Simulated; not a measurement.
**Band table of CdAu**

```xyz
2
Lattice="3.3886 0.0000 0.0000 0.0000 3.3886 0.0000 0.0000 0.0000 3.3886" Properties=species:S:1:pos:R:3 pbc="T T T"
Cd    1.6943    1.6943    1.6943
Au    0.0000    0.0000    0.0000
```

The cell comes from a relaxation on PAW files under the same functional, begun from a database entry that needn't be the ground state.

Level of theory: DFT with PBE, non-relativistic, in the program; a Γ-centred 12×12×12 k mesh, Fermi–Dirac smearing of 0.05 eV, no spin polarisation. LAPW: all electrons, basis error target 0.5 meV/atom.

This run: no relativity.

Path points, in fractions of the reciprocal vectors: Γ (0.000, 0.000, 0.000), X (0.000, 0.500, 0.000), M (0.500, 0.500, 0.000), R (0.500, 0.500, 0.500). The distance column jumps between branches of the path. Levels in eV from the Fermi level; bands 21 to 36, counted from the lowest band of the run. The gap is zero, the pressure 11.08 GPa.

```
# k(1/Å) point b21 b22 b23 b24 b25 b26 b27 b28 b29 b30 b31 b32 b33 b34 b35 b36
0.000 Γ -10.20 -10.20 -9.60 -9.60 -9.60 -8.40 -6.03 -6.03 -4.92 -4.92 -4.92 4.74 4.74 4.74 10.49 10.49
0.116 - -10.19 -10.18 -9.60 -9.60 -9.60 -8.34 -6.04 -6.01 -4.95 -4.95 -4.93 4.31 4.85 4.85 10.48 10.52
0.232 - -10.17 -10.12 -9.61 -9.61 -9.58 -8.17 -6.06 -5.95 -5.05 -5.05 -4.95 3.30 5.17 5.17 10.44 10.50
0.348 - -10.13 -10.04 -9.63 -9.63 -9.56 -7.89 -6.10 -5.86 -5.18 -5.18 -4.97 2.10 5.69 5.69 10.39 10.47
0.464 - -10.09 -9.94 -9.64 -9.64 -9.54 -7.53 -6.14 -5.72 -5.33 -5.33 -5.01 0.85 6.37 6.37 10.32 10.47
0.579 - -10.05 -9.84 -9.66 -9.66 -9.52 -7.12 -6.19 -5.52 -5.47 -5.47 -5.04 -0.34 7.20 7.20 10.24 10.52
0.695 - -10.01 -9.75 -9.67 -9.67 -9.50 -6.75 -6.22 -5.58 -5.58 -5.21 -5.07 -1.44 8.14 8.14 10.17 10.65
0.811 - -9.98 -9.70 -9.68 -9.68 -9.48 -6.50 -6.25 -5.66 -5.66 -5.09 -4.79 -2.36 9.16 9.16 10.12 10.89
0.927 X -9.98 -9.68 -9.68 -9.68 -9.48 -6.42 -6.26 -5.68 -5.68 -5.10 -4.52 -2.80 10.10 10.19 10.19 10.34
1.043 - -9.97 -9.71 -9.69 -9.67 -9.50 -6.36 -6.23 -5.79 -5.66 -5.10 -4.37 -2.78 8.89 9.46 10.20 10.41
1.159 - -9.95 -9.77 -9.71 -9.64 -9.55 -6.23 -6.12 -6.00 -5.59 -5.10 -4.03 -2.71 7.54 8.10 10.23 10.59
1.275 - -9.93 -9.86 -9.75 -9.62 -9.58 -6.21 -6.09 -5.87 -5.49 -5.09 -3.60 -2.60 6.23 6.74 10.28 10.64
1.391 - -9.96 -9.93 -9.78 -9.69 -9.49 -6.40 -5.97 -5.54 -5.37 -5.09 -3.11 -2.43 5.01 5.45 10.33 10.69
1.507 - -10.06 -9.93 -9.82 -9.77 -9.40 -6.54 -5.85 -5.26 -5.19 -5.09 -2.61 -2.21 3.91 4.26 10.38 10.74
1.622 - -10.13 -9.94 -9.86 -9.83 -9.32 -6.63 -5.76 -5.16 -5.08 -4.87 -2.12 -1.94 2.97 3.25 10.42 10.79
1.738 - -10.18 -9.95 -9.88 -9.87 -9.26 -6.68 -5.69 -5.10 -5.08 -4.66 -1.71 -1.67 2.29 2.51 10.45 10.82
1.854 M -10.19 -9.95 -9.88 -9.88 -9.24 -6.70 -5.67 -5.08 -5.08 -4.58 -1.55 -1.55 2.03 2.23 10.46 10.83
2.018 - -10.16 -9.95 -9.87 -9.85 -9.28 -6.66 -5.71 -5.13 -5.08 -4.72 -2.27 -1.27 2.15 3.07 10.40 10.79
2.182 - -10.07 -9.94 -9.84 -9.77 -9.39 -6.58 -5.83 -5.24 -5.06 -5.03 -3.55 -0.59 2.25 4.92 9.86 10.71
2.346 - -9.96 -9.94 -9.79 -9.67 -9.55 -6.51 -5.96 -5.35 -5.35 -5.04 -4.69 0.34 2.43 7.07 8.80 10.65
2.510 - -9.98 -9.82 -9.74 -9.74 -9.59 -6.77 -5.99 -5.61 -5.39 -5.35 -5.02 1.39 2.73 7.61 9.23 10.75
2.674 - -10.05 -9.92 -9.71 -9.69 -9.56 -7.38 -6.00 -5.80 -5.37 -5.31 -4.98 2.49 3.19 6.49 10.28 11.95
2.838 - -10.12 -10.07 -9.64 -9.64 -9.56 -7.93 -6.03 -5.93 -5.16 -5.15 -4.95 3.55 3.80 5.57 10.42 11.86
3.001 - -10.18 -10.16 -9.61 -9.61 -9.59 -8.28 -6.03 -6.00 -4.99 -4.99 -4.93 4.39 4.43 4.96 10.49 10.88
3.165 Γ -10.20 -10.20 -9.60 -9.60 -9.60 -8.40 -6.03 -6.03 -4.92 -4.92 -4.92 4.74 4.74 4.74 10.49 10.49
3.366 - -10.16 -10.16 -9.61 -9.61 -9.59 -8.22 -6.01 -6.01 -5.05 -4.96 -4.96 4.50 4.50 4.55 10.87 10.87
3.567 - -10.04 -10.04 -9.66 -9.66 -9.59 -7.70 -5.95 -5.95 -5.28 -5.08 -5.08 3.94 3.94 4.17 11.83 11.83
3.767 - -9.89 -9.89 -9.72 -9.72 -9.67 -7.02 -5.81 -5.81 -5.27 -5.27 -5.23 3.32 3.32 3.84 11.70 11.70
3.968 - -9.82 -9.80 -9.80 -9.71 -9.71 -6.64 -5.71 -5.71 -5.38 -5.38 -4.34 2.84 2.84 3.58 9.96 9.96
4.169 - -9.95 -9.87 -9.87 -9.54 -9.54 -6.52 -5.94 -5.94 -5.14 -5.14 -2.73 2.62 2.62 3.38 7.76 8.23
4.370 - -10.00 -9.92 -9.92 -9.39 -9.39 -6.50 -6.23 -6.23 -4.84 -4.84 -0.72 2.74 2.74 3.20 6.16 6.66
4.570 - -9.98 -9.95 -9.95 -9.28 -9.28 -6.54 -6.47 -6.47 -4.63 -4.63 1.53 3.03 3.21 3.21 5.25 5.30
4.771 R -9.96 -9.96 -9.96 -9.23 -9.23 -6.56 -6.56 -6.56 -4.55 -4.55 2.78 3.79 3.79 3.79 4.42 4.42
4.935 - -9.97 -9.95 -9.95 -9.28 -9.25 -6.55 -6.51 -6.49 -4.63 -4.58 2.23 2.42 3.25 3.97 4.51 4.94
5.099 - -10.01 -9.93 -9.93 -9.39 -9.29 -6.51 -6.37 -6.28 -4.83 -4.66 0.87 0.89 3.60 4.49 4.76 5.18
5.263 - -10.03 -9.90 -9.89 -9.54 -9.36 -6.45 -6.19 -6.03 -5.13 -4.80 -0.44 -0.42 4.29 5.19 5.28 5.56
5.427 - -10.01 -9.85 -9.82 -9.68 -9.45 -6.35 -6.01 -5.82 -5.45 -4.96 -1.64 -1.46 5.22 5.81 6.13 6.29
5.591 - -9.94 -9.81 -9.80 -9.72 -9.53 -6.21 -5.86 -5.82 -5.77 -5.08 -2.69 -2.18 6.35 6.63 6.95 7.44
5.754 - -9.90 -9.83 -9.74 -9.62 -9.59 -6.05 -6.03 -6.03 -5.76 -5.10 -3.57 -2.58 7.63 7.65 8.01 8.65
5.918 - -9.96 -9.73 -9.70 -9.66 -9.51 -6.31 -6.20 -5.81 -5.70 -5.10 -4.23 -2.75 8.81 9.06 9.31 9.77
6.082 X -9.98 -9.68 -9.68 -9.68 -9.48 -6.42 -6.26 -5.68 -5.68 -5.10 -4.52 -2.80 10.10 10.19 10.19 10.34
7.393 R -9.96 -9.96 -9.96 -9.23 -9.23 -6.56 -6.56 -6.56 -4.55 -4.55 2.78 3.79 3.79 3.79 4.42 4.42
7.509 - -9.96 -9.95 -9.95 -9.26 -9.23 -6.57 -6.53 -6.53 -4.60 -4.55 2.68 3.06 3.06 3.54 4.67 5.19
7.625 - -9.99 -9.95 -9.95 -9.35 -9.23 -6.58 -6.41 -6.41 -4.74 -4.55 2.12 2.12 2.48 3.14 5.27 6.22
7.741 - -10.03 -9.93 -9.93 -9.47 -9.24 -6.61 -6.22 -6.22 -4.94 -4.56 1.22 1.22 2.31 2.81 6.10 7.26
7.857 - -10.07 -9.92 -9.92 -9.61 -9.24 -6.63 -5.97 -5.97 -5.16 -4.57 0.39 0.39 2.18 2.57 7.08 8.28
7.973 - -10.12 -9.91 -9.91 -9.75 -9.24 -6.66 -5.69 -5.69 -5.37 -4.57 -0.35 -0.35 2.11 2.40 8.14 9.23
8.089 - -10.16 -9.90 -9.90 -9.86 -9.24 -6.68 -5.53 -5.40 -5.40 -4.58 -0.96 -0.96 2.06 2.30 9.20 10.04
8.205 - -10.19 -9.93 -9.89 -9.89 -9.24 -6.69 -5.64 -5.17 -5.17 -4.58 -1.39 -1.39 2.04 2.25 10.09 10.62
8.320 M -10.19 -9.95 -9.88 -9.88 -9.24 -6.70 -5.67 -5.08 -5.08 -4.58 -1.55 -1.55 2.03 2.23 10.46 10.83
```

Cost: the run behind this (2 atoms in its input) took 44 s of wall time on one thread of Arm Neoverse V1, with a peak memory of 0.51 GiB. Command: `dft run input.yaml --threads 1 --pin off --max-ram 2048MiB --backend cpu --events-out ev --progress --plain --runs-dir out`. The host was shared, so the time is rough. The program was a development build.
